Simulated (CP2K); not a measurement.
## AgAu in CP2K: the effect of functional

The system is AgAu.

```
Ag Au
1.0
     3.05738    0.00000    0.00000
     0.00000    3.05738    0.00000
     0.00000    0.00000    4.29529
Ag Au
1 1
Direct
  0.00000 0.00000 0.00000
  0.50000 0.50000 0.50000
```

The cell was built by a generator and needn't be a form met in nature.

Alike in all runs:

| Property | Result |
| --- | --- |
| Program | CP2K 2026.2 |
| Potentials or basis | POTENTIAL_UZH Ag GTH-PBE-q11, Au GTH-PBE-q11; TZVP-MOLOPT-PBE-GTH basis |
| Density cutoff | 9524 eV |
| k mesh | 9 × 9 × 6 |
| Occupations | fermi-dirac, width 0.05 eV |
| Spin | no spin polarisation |

Problem. One run gave: pressure -12.7 GPa. Which functional did it use?
A. LDA
B. vdW-DF-cx
C. PBE
D. optB88-vdW
E. AM05

Solution. B.

```csv
functional,pressure (GPa)
PBE,-8.7
LDA,-16.6
PBEsol,-14.2
vdW-DF-cx,-12.7
AM05,-14.3
optB88-vdW,-7.5
r2SCAN,-14.9
```

Caveats: the basis of atomic orbitals isn't converged, which shifts pressures, moduli and gaps; the potentials were made for another functional, which shifts forces and pressure (some runs).

Timing: 7 timed runs behind this (inputs of 2 atoms) took 93 s to 4.1 min of wall time each (median 1.7 min), on one thread of Arm Neoverse V1. Among them: LDA band structure, 93 s; PBE single point, 1.7 min; optB88-vdW single point, 1.7 min; r2SCAN band structure, 4.1 min. This isn't a like-for-like benchmark. The hosts were shared with other jobs.
